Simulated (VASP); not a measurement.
# H₂S: training a force field on the fly

H₂S, molecule in box, 3 atoms in the cell. PBE, machine-learned force field trained on the fly; PAW potentials S, H (PBE set).

## Input

INCAR.step1:
```
SYSTEM = H2S
  ALGO = Fast
  ANDERSEN_PROB = 0.1
  EDIFF = 1E-5
  ENCUT = 260
  IBRION = 0
  ISIF = 2
  ISMEAR = 0
  ISYM = 0
  LCHARG = .False.
  LREAL = .False.
  LWAVE = .False.
  MDALGO = 1
  ML_CTIFOR = 1E-6
  ML_ICRITERIA = 0
  ML_LMLFF = .True.
  ML_MODE = train
  ML_NMDINT = 1
  ML_WTSIF = 1E-10
  NELM = 100
  NELMIN = 4
  NSW = 160
  POTIM = 0.7
  PREC = Normal
  RANDOM_SEED = 94425 0 0
  SIGMA = 0.05
  TEBEG = 300
```

INCAR.step2:
```
SYSTEM = H2S
  ALGO = Fast
  EDIFF = 1E-5
  ENCUT = 260
  IBRION = 0
  ISIF = 2
  ISMEAR = 0
  ISYM = 0
  LANGEVIN_GAMMA = 10 10
  LCHARG = .False.
  LREAL = .False.
  LWAVE = .False.
  MDALGO = 3
  ML_CTIFOR = 0.02
  ML_LMLFF = .True.
  ML_MODE = train
  ML_NMDINT = 2
  ML_WTSIF = 1E-10
  NELM = 100
  NELMIN = 4
  NSW = 2500
  POTIM = 0.7
  PREC = Normal
  RANDOM_SEED = 656967 0 0
  SIGMA = 0.05
  TEBEG = 180
  TEEND = 375
```

INCAR.step3:
```
SYSTEM = H2S
  ALGO = Fast
  EDIFF = 1E-5
  ENCUT = 260
  ISMEAR = 0
  ISYM = 0
  LCHARG = .False.
  LREAL = .False.
  LWAVE = .False.
  ML_LMLFF = .True.
  ML_MODE = refit
  ML_WTSIF = 1E-10
  NELM = 100
  NELMIN = 4
  PREC = Normal
  SIGMA = 0.05
```

INCAR.step4:
```
SYSTEM = H2S
  ENCUT = 260
  IBRION = -1
  ISMEAR = 0
  ISYM = 0
  LCHARG = .False.
  LWAVE = .False.
  ML_LMLFF = .True.
  ML_MODE = run
  NSW = 0
  NWRITE = 2
  PREC = Normal
  SIGMA = 0.05
```

INCAR.step5:
```
SYSTEM = H2S
  ALGO = Fast
  EDIFF = 1E-5
  ENCUT = 260
  ISMEAR = 0
  ISYM = 0
  LCHARG = .False.
  LREAL = .False.
  LWAVE = .False.
  NELM = 100
  NELMIN = 4
  PREC = Normal
  SIGMA = 0.05
```

INCAR.step6:
```
SYSTEM = H2S
  EDIFFG = -2E-4
  ENCUT = 260
  IBRION = 2
  ISIF = 2
  ISMEAR = 0
  ISYM = 0
  LCHARG = .False.
  LWAVE = .False.
  ML_LMLFF = .True.
  ML_MODE = run
  NSW = 300
  NWRITE = 0
  PREC = Normal
  SIGMA = 0.05
```

INCAR.step9, as INCAR.step6 but for:
```
- EDIFFG = -2E-4
- IBRION = 2
- ISIF = 2
- NSW = 300
+ IBRION = 5
+ NFREE = 2
+ NSW = 1
+ POTIM = 0.01
```

KPOINTS:
```
k-points
0
Gamma
  1 1 1
```

POSCAR.step1:
```
H2S
1.0
    7.5000000000      0.0000000000      0.0000000000
    0.0000000000      8.0000000000      0.0000000000
    0.0000000000      0.0000000000      7.0000000000
S H
1 2
Direct
    0.5725933300      0.4473874900      0.5464428600
    0.5195800100      0.6071750000      0.5348000000
    0.4274066700      0.3928250000      0.4535571400
```

Commands (each step's output is kept before the next begins):
```
cat potpaw_PBE.64/S/POTCAR potpaw_PBE.64/H/POTCAR > POTCAR
cp INCAR.step1 INCAR
cp POSCAR.step1 POSCAR
mpirun -np 4 vasp_gam > vasp.out
cp ML_ABN ../ML_AB
cp CONTCAR POSCAR
cp ../ML_AB ML_AB
cp INCAR.step2 INCAR
mpirun -np 4 vasp_gam > vasp.out
cp ML_ABN ../ML_AB
cp CONTCAR POSCAR
cp ../ML_AB ML_AB
cp INCAR.step3 INCAR
mpirun -np 4 vasp_gam > vasp.out
cp ML_FFN ../ML_FF
cp ../ML_FF ML_FF
rm ML_AB
cp INCAR.step4 INCAR
mpirun -np 4 vasp_gam > vasp.out
cp INCAR.step5 INCAR
mpirun -np 4 vasp_gam > vasp.out
cp INCAR.step6 INCAR
mpirun -np 4 vasp_gam > vasp.out
cp CONTCAR ../POSCAR.min
cp CONTCAR POSCAR
cp INCAR.step5 INCAR
mpirun -np 4 vasp_gam > vasp.out
cp INCAR.step4 INCAR
mpirun -np 4 vasp_gam > vasp.out
cp INCAR.step9 INCAR
mpirun -np 4 vasp_gam > vasp.out
# HESSEMAT: energy, positions and Cartesian Hessian from this step
cp HESSEMAT ../HESSEMAT
```

## Result

- Force error of the fit (eV/Å): 0.003
- Energy error of the fit (eV/atom): 0.0000
- DFT steps: 165

The training runs are MD at 180 to 375 K, 1.9 ps in all.

Between the last frame of the training run and the structure relaxed on the force field, the force field gives 0.104 eV and DFT 0.090 eV.

ML_LOGFILE.step1:
```
# STATUS This line describes the overall status of each step.
# STATUS
# STATUS nstep ..... MD time step or input structure counter
# STATUS state ..... One-word description of step action
# STATUS             - "accurate"  (1) : Errors are low, force field is used
# STATUS             - "threshold" (2) : Errors exceeded threshold, structure is sampled from ab initio
# STATUS             - "learning"  (3) : Stored configurations are used for training force field
# STATUS             - "critical"  (4) : Errors are high, ab initio sampling and learning is enforced
# STATUS             - "predict"   (5) : Force field is used in prediction mode only, no error checking
# STATUS             - "predfast"  (6) : Prediction mode only, no error checking, no error estimates
# STATUS             - "interval"  (7) : Errors exceeded threshold, but too close to last sampling (ML_NMDINT)
# STATUS is ........ Integer representation of above one-word description (integer in parenthesis)
# STATUS doabin .... Perform ab initio calculation (T/F)
# STATUS iff ....... Force field available (T/F, False after startup hints to possible convergence problems)
[... 34 lines left out ...]
BEEF                  157   7.62561506E-05   1.44429555E-02   8.00212659E-03   1.00000000E-06   8.05398779E-02   5.01700669E-02
BEEF                  158   8.73185326E-05   1.69509124E-02   9.57697792E-03   1.00000000E-06   9.66757758E-02   5.67787016E-02
BEEF                  159   9.80417161E-05   1.93625894E-02   1.09739155E-02   1.00000000E-06   1.04626961E-01   6.12155735E-02
BEEF                  160   1.11467897E-04   2.26157571E-02   1.24692958E-02   1.00000000E-06   1.13858765E-01   6.62654905E-02
ERR                   157   2.16231485E-03   2.65960019E-01   2.09112304E+00
ERR                   158   2.16199478E-03   2.65013187E-01   2.07189315E+00
ERR                   159   2.15462789E-03   2.64523746E-01   2.08478931E+00
ERR                   160   2.15023586E-03   2.64093782E-01   2.07196865E+00
```

ML_LOGFILE.step2:
```
# STATUS This line describes the overall status of each step.
# STATUS
# STATUS nstep ..... MD time step or input structure counter
# STATUS state ..... One-word description of step action
# STATUS             - "accurate"  (1) : Errors are low, force field is used
# STATUS             - "threshold" (2) : Errors exceeded threshold, structure is sampled from ab initio
# STATUS             - "learning"  (3) : Stored configurations are used for training force field
# STATUS             - "critical"  (4) : Errors are high, ab initio sampling and learning is enforced
# STATUS             - "predict"   (5) : Force field is used in prediction mode only, no error checking
# STATUS             - "predfast"  (6) : Prediction mode only, no error checking, no error estimates
# STATUS             - "interval"  (7) : Errors exceeded threshold, but too close to last sampling (ML_NMDINT)
# STATUS is ........ Integer representation of above one-word description (integer in parenthesis)
# STATUS doabin .... Perform ab initio calculation (T/F)
# STATUS iff ....... Force field available (T/F, False after startup hints to possible convergence problems)
[... 30 lines left out ...]
SPRSC                   0       160       160 S         18        18 H         33        33
SPRSC                1721       165       165 S         23        21 H         43        41
BEEF                 2497   3.70877895E-05   3.45613532E-03   1.93713643E-03   2.00000000E-02   7.34512261E-02   3.78733300E-02
BEEF                 2498   3.95728751E-05   3.49636569E-03   1.96486628E-03   2.00000000E-02   7.18918518E-02   3.68685942E-02
BEEF                 2499   4.19664745E-05   3.51760473E-03   1.93506990E-03   2.00000000E-02   7.02679763E-02   3.59295038E-02
BEEF                 2500   4.37442822E-05   3.32014333E-03   1.84139885E-03   2.00000000E-02   6.88288218E-02   3.51487984E-02
ERR                     0   5.07145345E-05   4.66637113E-03   1.30570590E+00
ERR                  1721   6.69172778E-05   4.33244413E-03   1.40246698E+00
```

ML_LOGFILE.step3:
```
# STATUS This line describes the overall status of each step.
# STATUS
# STATUS nstep ..... MD time step or input structure counter
# STATUS state ..... One-word description of step action
# STATUS             - "accurate"  (1) : Errors are low, force field is used
# STATUS             - "threshold" (2) : Errors exceeded threshold, structure is sampled from ab initio
# STATUS             - "learning"  (3) : Stored configurations are used for training force field
# STATUS             - "critical"  (4) : Errors are high, ab initio sampling and learning is enforced
# STATUS             - "predict"   (5) : Force field is used in prediction mode only, no error checking
# STATUS             - "predfast"  (6) : Prediction mode only, no error checking, no error estimates
# STATUS             - "interval"  (7) : Errors exceeded threshold, but too close to last sampling (ML_NMDINT)
# STATUS is ........ Integer representation of above one-word description (integer in parenthesis)
# STATUS doabin .... Perform ab initio calculation (T/F)
# STATUS iff ....... Force field available (T/F, False after startup hints to possible convergence problems)
[... 19 lines left out ...]
# BEEF bee_max_stress ... Bayesian error estimate of stresses (max) (kB)
# BEEF bee_ave_stress ... Bayesian error estimate of stresses (average) (kB)
# BEEF              nstep       bee_energy    bee_max_force    bee_ave_force        threshold   bee_max_stress   bee_ave_stress
# BEEF                  2                3                4                5                6                7                8
# SPRSC This line shows the results of sparsification regarding the number
# SPRSC of reference structures and local reference configurations.
# SPRSC
STATUS                  0  learning  3      T      F         0         0
STATUS                  1  accurate  1      F      T         1         1
SPRSC                   0       165       165 S         21        21 H         41        41
ERR                     0   4.48486771E-05   2.79592713E-03   1.05232569E+00
```

Limits: the nuclei move classically.

VASP 6.6.1 took 55 s on 4 cores (Intel Xeon 6975P-C (Granite Rapids)), a shared host.
